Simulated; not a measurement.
The system is SnSO.

```
CELL_PARAMETERS angstrom
0.00000 2.43361 6.97582
1.68623 0.00000 6.97582
1.68623 2.43361 0.00000
ATOMIC_POSITIONS crystal
Sn 0.00427 0.00427 0.99573
S 0.33635 0.33635 0.66365
O 0.65939 0.65939 0.34061
```

The cell was built by a generator and needn't be a form met in nature.

```yaml
Program: an electronic-structure code
Task: single point
Functional: PBE
Potentials_or_basis: all-electron LAPW, scalar-relativistic
Cutoff: 223 eV (chosen from the basis error)
Basis_error_allowed: 0.001 eV/atom
k_mesh: 10 × 10 × 10
Occupations: fermi-dirac, width 0.05 eV
Spin: no spin polarisation
```

On this cell: pressure -5.1 GPa; largest force 1.977 eV/Å; band gap on the k mesh none (metal or under the smearing width).

The same run follows on a disturbed copy (atoms moved at random, drawn with an rms of 0.05 Å):

```
Sn S O
1.0
     0.00000    2.43361    6.97582
     1.68623    0.00000    6.97582
     1.68623    2.43361    0.00000
Sn S O
1 1 1
Direct
  0.99657 0.00796 0.00244
  0.33589 0.33622 0.67387
  0.65968 0.65821 0.35069
```

Task: What changes?

Result: The energy (extrapolated to zero smearing) moves by +14.4 meV/atom; pressure -4.8 GPa; largest force 1.930 eV/Å; band gap on the k mesh none (metal or under the smearing width).

Forces in eV/Å, atoms in the order of the input:
```
Sn   0.003  0.007  1.930
S    0.000 -0.006 -0.104
O   -0.003 -0.001 -1.825
```

Stress tensor (GPa, compression positive):
```
  0.31   0.00   0.00
  0.00   2.51   0.03
  0.00   0.03 -17.09
```

Caveats: forces of over 1 eV/Å show positions far from the minimum, so gaps and moduli don't describe the material at rest (some runs).

Run times: of two timed runs behind this (PBE single point; inputs of 3 atoms), the shorter needed 55 s of wall time and the longer 3 min, on 2 threads of AMD EPYC 7R43 (Zen 3). Launch command: `dft run input.yaml --threads 2 --pin off --max-ram 6144MiB --backend cpu --events-out ev --progress --plain --runs-dir out`. The hosts were shared, and the program was a development build.
